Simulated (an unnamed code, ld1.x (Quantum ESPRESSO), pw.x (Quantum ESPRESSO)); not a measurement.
# What a changed setting does to a pw.x run (fcc Zr)

Potential: ultrasoft, ld1.x (Quantum ESPRESSO) 7.5, LDA (PW92); core [Ar] 3d10, reference 4s2 4p6 4d2 5s2 5p0; waves: 4s (bound): rcut 1.80, rcutus 2.10 bohr; 5s (bound): rcut 1.80, rcutus 2.10 bohr; 4p (bound): rcut 2.30, rcutus 2.80 bohr; 5p (bound, empty): rcut 2.30, rcutus 2.80 bohr; 4d (bound): rcut 1.80, rcutus 2.40 bohr; 4d channel at 1.5 Ry: rcut 1.80, rcutus 2.40 bohr; local part: all-electron potential smoothed inside 2.05 bohr (lloc = -1); core correction: none; augmentation: PSQ, radius 1.90 bohr.

The reference run (k-mesh 13³, cutoffs 40/320 Ry, Fermi–Dirac 0.01 Ry, mixing_beta 0.4, conv_thr 1e-9, no spin) gives -0.60 GPa at 21.609 Å³/atom, where all-electron LAPW gives 0.14 GPa. This run, with its own iteration cap, changes input_dft to pbee, a wrong or extreme entry chosen on purpose.

```
&control
  calculation='scf', prefix='x', pseudo_dir='./', outdir='./tmp', tstress=.true., disk_io='none'
/
&system
  ibrav=0, nat=1, ntyp=1, ecutwfc=40, ecutrho=320, nbnd=14,
  occupations='smearing', smearing='fd', degauss=0.01, input_dft='pbee'
/
&electrons
  conv_thr=1e-09, mixing_beta=0.4, electron_maxstep=70
/
ATOMIC_SPECIES
Zr 1.0 Zr.UPF
CELL_PARAMETERS angstrom
  0.00000000 2.21072586 2.21072586
  2.21072586 0.00000000 2.21072586
  2.21072586 2.21072586 0.00000000
ATOMIC_POSITIONS crystal
Zr 0.0000 0.0000 0.0000
K_POINTS automatic
13 13 13 0 0 0
```

```bash
pw.x < Zr.scf.in > Zr.scf.out
```

How does the run end?

It converges in 13 iterations; the free energy moves by +155.44 eV/atom and the pressure by +118.97 GPa. The name is a misspelling that pw.x reads only in part, so most of exchange and correlation is missing and the result is not meaningful.

```
Exchange-correlation= PBEE
     Message from routine setup:
     using ibrav=0 with symmetry is DISCOURAGED, use correct ibrav instead
     lattice parameter (alat)  =       5.9081  a.u.
     unit-cell volume          =     145.8248 (a.u.)^3
     number of electrons       =        12.00
     number of Kohn-Sham states=           14
     kinetic-energy cutoff     =      40.0000  Ry
     charge density cutoff     =     320.0000  Ry
     scf convergence threshold =      1.0E-09
     Exchange-correlation= PBEE
     number of k points=    84  Fermi-Dirac smearing, width (Ry)=  0.0100
     iteration #  1     ecut=    40.00 Ry     beta= 0.40
     total energy              =     -83.78358645 Ry
     estimated scf accuracy    <       0.47048568 Ry
     iteration #  2     ecut=    40.00 Ry     beta= 0.40
     total energy              =     -83.80615327 Ry
     estimated scf accuracy    <       0.04472400 Ry
     iteration #  3     ecut=    40.00 Ry     beta= 0.40
     total energy              =     -83.82712673 Ry
     estimated scf accuracy    <       0.00164588 Ry
     [... 7 iterations left out ...]
     iteration # 11     ecut=    40.00 Ry     beta= 0.40
     total energy              =     -83.82716018 Ry
     estimated scf accuracy    <          6.2E-09 Ry
     iteration # 12     ecut=    40.00 Ry     beta= 0.40
     total energy              =     -83.82716018 Ry
     estimated scf accuracy    <          1.4E-09 Ry
     iteration # 13     ecut=    40.00 Ry     beta= 0.40
     the Fermi energy is    27.3336 ev
!    total energy              =     -83.82716018 Ry
     estimated scf accuracy    <          1.0E-10 Ry
     smearing contrib. (-TS)   =      -0.00546203 Ry
     The total energy is F=E-TS. E is the sum of the following terms:
     one-electron contribution =     -16.19183579 Ry
     hartree contribution      =      11.48736365 Ry
     xc contribution           =      -0.09941156 Ry
     ewald contribution        =     -79.01781444 Ry
     convergence has been achieved in  13 iterations
          total   stress  (Ry/bohr**3)                   (kbar)     P=     1183.73
     Message from routine punch:
     Nothing written, as per user request (disk_io='none')
```

The run took about 18 s on one core of a shared host (Neoverse-V1, 32 threads, 247 GiB, load 11).
